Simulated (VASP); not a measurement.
# C3OH4 in VASP: settings compared

The runs below take C3OH4 through single point, vibrations by finite differences, with HSE06+D3(BJ), PBE+D3(BJ).

Program: VASP 6.6.1. These are calculated values, not measurements. Logs are shortened: lines on timing, memory, paths and dates and some standing lists are left out, and cuts for length are marked.

### 1 The molecule as given

The cell holds a molecule in a box, 8 atoms: a = 14.309 Å, b = 14.809 Å, c = 15.309 Å, α = 90.00°, β = 90.00°, γ = 90.00°.

### 2 Single point, HSE06+D3(BJ)

Contents of POSCAR:

```
H4C3O                                   
1.0
   14.3087968257      0.0000000000      0.0000000000
    0.0000000000     14.8087968257      0.0000000000
    0.0000000000      0.0000000000     15.3087968257
  C               O               H             
     3     1     4
Selective dynamics
Direct
     0.5388529785000031    0.4989748381999988    0.4291853742999976   F   F   F
     0.5140593585947880    0.4717701949586311    0.5094894370951126   T   T   T
     0.4526496645521434    0.5273967203114389    0.5644673736381223   T   T   T
     0.4272999744682059    0.5067773820151120    0.6382764394429420   T   T   T
     0.5843651759539898    0.4586770506293754    0.3873775788331228   T   T   T
     0.5138099508504608    0.5632667374197824    0.4028953864932365   T   T   T
     0.5380715575118437    0.4078430314688203    0.5373602754004418   T   T   T
     0.4294404845202887    0.5923452862195779    0.5337557461715690   T   T   T
```

Contents of INCAR.step1:

```
PREC = Accurate
ENCUT = 400
EDIFF = 1E-5
ISMEAR = 0
SIGMA = 0.01
LREAL = F
LASPH = T
NELM = 60
ALGO = Normal
ISIF = 2
LWAVE = T
LCHARG = F
NBANDS = 21
ISYM = 0
TIME = 0.4
GGA = PE
```

Contents of INCAR.step2:

```
PREC = Accurate
ENCUT = 400
EDIFF = 1E-6
ISMEAR = 0
SIGMA = 0.01
LREAL = F
LASPH = T
NELM = 60
ALGO = Damped
ISIF = 2
LWAVE = F
LCHARG = F
GGA = PE
LHFCALC = T
HFSCREEN = 0.2
PRECFOCK = Fast
IVDW = 12
VDW_S6 = 1.0
VDW_S8 = 2.31
VDW_A1 = 0.383
VDW_A2 = 5.685
NBANDS = 21
ISYM = 0
TIME = 0.4
ISTART = 1
```

Contents of KPOINTS:

```
Automatic mesh
0
Gamma
  1 1 1
```

Potentials or basis: VASP PAW PBE potentials, release 64 (C, O, H).

Started as:

```sh
$ cat potpaw_PBE.64/C/POTCAR potpaw_PBE.64/O/POTCAR potpaw_PBE.64/H/POTCAR > POTCAR
$ cp INCAR.step1 INCAR
$ mpirun -np 4 vasp_gam > vasp.out
$ cp INCAR.step2 INCAR
$ mpirun -np 4 vasp_gam > vasp.out
```

OUTCAR:

```text
PREC = Accurate
   ENCUT = 400
   EDIFF = 1E-6
   ISMEAR = 0
   LREAL = F
   LASPH = T
   NELM = 60
   ISIF = 2
   GGA = PE
   LHFCALC = T
   HFSCREEN = 0.2
   PRECFOCK = Fast
   IVDW = 12
   ISYM = 0
   ISTART = 1
 IVDW          = 12

 ion  position               nearest neighbor table
   1  0.539  0.499  0.429-   5 1.09   6 1.09   2 1.34
   2  0.514  0.472  0.509-   7 1.09   1 1.34   3 1.47
   3  0.453  0.527  0.564-   8 1.12   4 1.23   2 1.47
   4  0.427  0.507  0.638-   3 1.23
   5  0.584  0.459  0.387-   1 1.09
   6  0.514  0.563  0.403-   1 1.09
   7  0.538  0.408  0.537-   2 1.09
   8  0.429  0.592  0.534-   3 1.12

IMPORTANT INFORMATION: All symmetrisations will be switched off!
NOSYMM: (Re-)initialisation of all symmetry stuff for point group C_1.

----------------------------------------------------------------------------------------

                                     Primitive cell

  volume of cell :    3243.8738

  direct lattice vectors                    reciprocal lattice vectors
    14.308796826  0.000000000  0.000000000     0.069887078  0.000000000  0.000000000
     0.000000000 14.808796826  0.000000000     0.000000000  0.067527431  0.000000000
     0.000000000  0.000000000 15.308796826     0.000000000  0.000000000  0.065321920

  length of vectors
    14.308796826 14.808796826 15.308796826     0.069887078  0.067527431  0.065321920

  position of ions in fractional coordinates (direct lattice)
     0.538852979  0.498974838  0.429185374
     0.514059359  0.471770195  0.509489437
     0.452649665  0.527396720  0.564467374
     0.427299974  0.506777382  0.638276439
     0.584365176  0.458677051  0.387377579
     0.513809951  0.563266737  0.402895386
     0.538071558  0.407843031  0.537360275
     0.429440485  0.592345286  0.533755746

  ion indices of the primitive-cell ions
   primitive index   ion index
                 1           1
                 2           2
                 3           3
                 4           4
                 5           5
                 6           6
                 7           7
                 8           8

----------------------------------------------------------------------------------------

 KPOINTS: Automatic mesh

Automatic generation of k-mesh.
 Grid dimensions read from file:
 generate k-points for:    1    1    1

 Generating k-lattice:

  Cartesian coordinates                     Fractional coordinates (reciprocal lattice)
     0.069887078  0.000000000  0.000000000     1.000000000  0.000000000  0.000000000
     0.000000000  0.067527431  0.000000000     0.000000000  1.000000000  0.000000000
     0.000000000  0.000000000  0.065321920     0.000000000  0.000000000  1.000000000

  Length of vectors
     0.069887078  0.067527431  0.065321920

  Shift w.r.t. Gamma in fractional coordinates (k-lattice)
     0.000000000  0.000000000  0.000000000

 Subroutine IBZKPT returns following result:
 ===========================================

 Found      1 irreducible k-points:

 Following reciprocal coordinates:
            Coordinates               Weight
  0.000000  0.000000  0.000000      1.000000
   k-points           NKPTS =      1   k-points in BZ     NKDIM =      1   number of bands    NBANDS=     24
   number of dos      NEDOS =    301   number of ions     NIONS =      8
   total plane-waves  NPLWV = 940800
   dimension x,y,z NGX =    96 NGY =   98 NGZ =  100
   dimension x,y,z NGXF=   192 NGYF=  196 NGZF=  200
   ions per type =               3   1   4
   NGX,Y,Z   is equivalent  to a cutoff of  11.15, 11.00, 10.86 a.u.
   NGXF,Y,Z  is equivalent  to a cutoff of  22.31, 22.00, 21.72 a.u.
 SYSTEM =  unknown system
   PREC   = accura    normal or accurate (medium, high low for compatibility)
   ISTART =      1    job   : 0-new  1-cont  2-samecut
   ICHARG =      0    charge: 1-file 2-atom 10-const
   ISPIN  =      1    spin polarized calculation?
   LNONCOLLINEAR =      F non collinear calculations
   LSORBIT =      F    spin-orbit coupling
   LASPH  =      T    aspherical Exc in radial PAW
   ENCUT  =  400.0 eV  29.40 Ry    5.42 a.u.  23.33 24.15 24.96*2*pi/ulx,y,z
   NELM   =     60;   NELMIN=  2; NELMDL=  0     # of ELM steps
   EDIFF  = 0.1E-05   stopping-criterion for ELM
   LREAL  =      F    real-space projection
   EDIFFG = 0.1E-04   stopping-criterion for IOM
   NSW    =      0    number of steps for IOM
   IBRION =     -1    ionic relax: 0-MD 1-quasi-New 2-CG
   NFREE  =      0    steps in history (QN), initial steepest desc. (CG)
   ISIF   =      2    stress and relaxation
   ISYM   =      0    0-nonsym 1-usesym 2-fastsym
   POTIM  = 0.5000    time-step for ionic-motion
   TEBEG  =    0.0;   TEEND  =   0.0 temperature during run
   PSTRESS=    0.0 pullay stress
   NELECT =      22.0000    total number of electrons
   NUPDOWN=      -1.0000    fix difference up-down
   EMIN   =  10.00;   EMAX   =-10.00  energy-range for DOS
   EFERMI =   0.00;   METHOD = LEGACY
   ISMEAR =     0;   SIGMA  =   0.01  broadening in eV -4-tet -1-fermi 0-gaus
   EFERMI_NEDOS =   21; number of points for ismear=-14 and -15
   IALGO  =     53    algorithm
   IMIX   =      4    mixing-type and parameters
     AMIX     =   0.40;   BMIX     =  1.00
     AMIX_MAG =   1.60;   BMIX_MAG =  1.00
  volume/ion in A,a.u.               =     405.48      2736.34
  Fermi-wavevector in a.u.,A,eV,Ry     =   0.309881  0.585589  1.306513  0.096026
  Thomas-Fermi vector in A             =   1.187001
   LORBIT       =      0    0 simple, 1 ext, 2 COOP (PROOUT), +10 PAW based schemes
   GGA     = PE    functional components
   LHFCALC =     T    Hartree Fock is set to
   PRECFOCK=fast      Normal, Fast or Accurate (Low or Medium for compatibility)
   ENCUT4O =  -1.0   cutoff for four orbital integrals eV
   NKREDX  =     1    reduce k-point grid by
   NKREDY  =     1    reduce k-point grid by
   NKREDZ  =     1    reduce k-point grid by
   AEXX    =    0.2500 exact exchange contribution
   HFSCREEN=    0.2000 screening length (either q_TF or 0.3 A-1)
   HFSCREENC=   0.2000 screening length for correlation (either q_TF or 0.3 A-1)
   ENCUTFOCK=  -1.0 apply spherical cutoff to Coloumb kernel
   IVDW    =    12    specifies the selected vdW correction
   LEPSILON=     F    determine dielectric tensor
   LRPA    =     F    only Hartree local field effects (RPA)
 non-spin polarized calculation
 Gauss-broadening in eV      SIGMA  =   0.01
  energy-cutoff  :      400.00
  volume of cell :     3243.87
 maximum number of plane-waves:     29472
 NGX is ok and might be reduce to    96
  NGX = 48; NGY = 50; NGZ = 54
   NGX = 47   NGY = 49   NGZ = 49

 number of electron      21.9999999 magnetization

 Free energy of the ion-electron system (eV)
  ---------------------------------------------------
  ext. energy  EPLUGINS =         0.00000000
  ---------------------------------------------------
  free energy    TOTEN  =       -55.70653003 eV

  energy without entropy =      -55.70653003  energy(sigma->0) =      -55.70653003

 E-fermi :  -7.1007     XC(G=0):  -0.3641

 val. band max:       -7.1492216803   @ k =   0.0000   0.0000   0.0000
 cond. band min:      -2.3462476066   @ k =   0.0000   0.0000   0.0000
 fundamental gap:      4.8029740737
 Fermi energy:        -7.1007297910

 k-point     1 :       0.0000    0.0000    0.0000
  band No.  band energies     occupation
      1     -28.8275      2.00000
      2     -22.2228      2.00000
      3     -17.8857      2.00000
      4     -15.6995      2.00000
      5     -13.0643      2.00000
      6     -13.0332      2.00000
[... 15 lines left out ...]
     22       1.0798      0.00000
     23       1.1149      0.00000
 [bands above 23 left out]

------------------------ aborting loop because EDIFF is reached ----------------------------------------

 Edisp (eV)   -0.07642

 E8    (eV) :    -0.0360

  FORCE on cell =-STRESS in cart. coord.  units (eV):
  Direction    XX          YY          ZZ          XY          YZ          ZX
  --------------------------------------------------------------------------------------
  -------------------------------------------------------------------------------------
  Total      -1.67749    -2.20121    -3.44928     0.30707     0.62227     0.73220
  in kB      -0.82853    -1.08720    -1.70363     0.15166     0.30735     0.36164
  external pressure =       -1.21 kB  Pullay stress =        0.00 kB

 VOLUME and BASIS-vectors are now :
 -----------------------------------------------------------------------------
  energy-cutoff  :      400.00
  volume of cell :     3243.87
      direct lattice vectors                 reciprocal lattice vectors
    14.308796826  0.000000000  0.000000000     0.069887078  0.000000000  0.000000000
     0.000000000 14.808796826  0.000000000     0.000000000  0.067527431  0.000000000
     0.000000000  0.000000000 15.308796826     0.000000000  0.000000000  0.065321920

 POSITION                                       TOTAL-FORCE (eV/Angst)
 -----------------------------------------------------------------------------------
      7.71034      7.38922      6.57031        -0.131895     -0.083500      0.354924
      7.35557      6.98635      7.79967         0.135886      0.005961     -0.299647
      6.47687      7.81011      8.64132        -0.293771     -0.078615      0.684372
      6.11415      7.50476      9.77124         0.348296      0.267193     -1.086135
      8.36156      6.79246      5.93028        -0.179774      0.152853      0.161978
      7.35200      8.34130      6.16784         0.098233     -0.246915      0.126418
      7.69916      6.03966      8.22634        -0.063419      0.227539     -0.116780
      6.14478      8.77192      8.17116         0.086444     -0.244516      0.174871
 -----------------------------------------------------------------------------------
    total drift:                                0.135043     -0.011532      0.026566

  FREE ENERGIE OF THE ION-ELECTRON SYSTEM (eV)
  ---------------------------------------------------
  free  energy   TOTEN  =       -55.7829457362 eV

  energy  without entropy=      -55.7829457362  energy(sigma->0) =      -55.78294574
```

Run time: 99 s. Hardware: 4 MPI ranks of Intel Xeon Platinum 8488C (Sapphire Rapids), shared host; peak memory 0.83 GiB.

Results:

```yaml
Free_energy: -55.7829 eV
Largest_force: 1.171 eV/Å
Gap_between_the_frontier_levels: 4.80 eV
Dispersion_energy_per_atom: -0.010 eV
```

Forces on the atoms (eV/Å):
```
C   -0.132 -0.084  0.355
C    0.136  0.006 -0.300
C   -0.294 -0.079  0.684
O    0.348  0.267 -1.086
H   -0.180  0.153  0.162
H    0.098 -0.247  0.126
H   -0.063  0.228 -0.117
H    0.086 -0.245  0.175
```

Caveat: the cutoff is under 1.25 times the usual one of these potentials, so pressure, stress and relaxed cells hold a basis-set (Pulay) error; the standard files for N, O and F lose accuracy on very short bonds; the PAW data sets were made with another functional, which shifts forces and pressure a little.

### 3 Vibrations by finite differences, PBE+D3(BJ)

Contents of INCAR:

```
PREC = Accurate
ENCUT = 400
EDIFF = 1E-7
ISMEAR = 0
SIGMA = 0.01
LREAL = F
LASPH = T
NELM = 60
ALGO = Normal
ISIF = 2
LWAVE = F
LCHARG = F
GGA = PE
IVDW = 12
NBANDS = 21
IBRION = 5
NFREE = 2
POTIM = 0.015
NSW = 1
ISYM = 0
```

KPOINTS is that of step 2.

Contents of POSCAR:

```
H4C3O                                   
1.0
   14.3087968257      0.0000000000      0.0000000000
    0.0000000000     14.8087968257      0.0000000000
    0.0000000000      0.0000000000     15.3087968257
  C               O               H             
     3     1     4
Selective dynamics
Direct
0.5388529785000031  0.4989748381999988  0.4291853742999976  T T T
0.5140593585947880  0.4717701949586311  0.5094894370951126  T T T
0.4526496645521434  0.5273967203114389  0.5644673736381223  T T T
0.4272999744682059  0.5067773820151120  0.6382764394429420  T T T
0.5843651759539898  0.4586770506293754  0.3873775788331228  T T T
0.5138099508504608  0.5632667374197824  0.4028953864932365  T T T
0.5380715575118437  0.4078430314688203  0.5373602754004418  T T T
0.4294404845202887  0.5923452862195779  0.5337557461715690  T T T
```

Potentials or basis: VASP PAW PBE potentials, release 64 (C, O, H).

Started as:

```sh
$ cat potpaw_PBE.64/C/POTCAR potpaw_PBE.64/O/POTCAR potpaw_PBE.64/H/POTCAR > POTCAR
$ mpirun -np 4 vasp_gam > vasp.out
```

It took 29 min on 4 MPI ranks of Intel Xeon Platinum 8488C (Sapphire Rapids), shared host; peak memory 0.59 GiB.

Results (log left out):

```
Highest phonon frequency at Γ, LO-TO splitting left out : 3161 cm⁻¹
Most unstable mode                                      : 25i cm⁻¹
Dispersion energy per atom                              : -0.016 eV
```

Phonon frequencies in cm⁻¹ (negative: imaginary):
| q point | frequencies |
| --- | --- |
| (0.000, 0.000, 0.000) | -25 -15 -3 6 7 19 161 309 557 592 900 958 982 1004 1145 1260 1340 1407 1623 1707 2804 3068 3099 3161 |

Caveat: the cutoff is under 1.25 times the usual one of these potentials, so pressure, stress and relaxed cells hold a basis-set (Pulay) error; some modes are imaginary; the standard files for N, O and F lose accuracy on very short bonds.
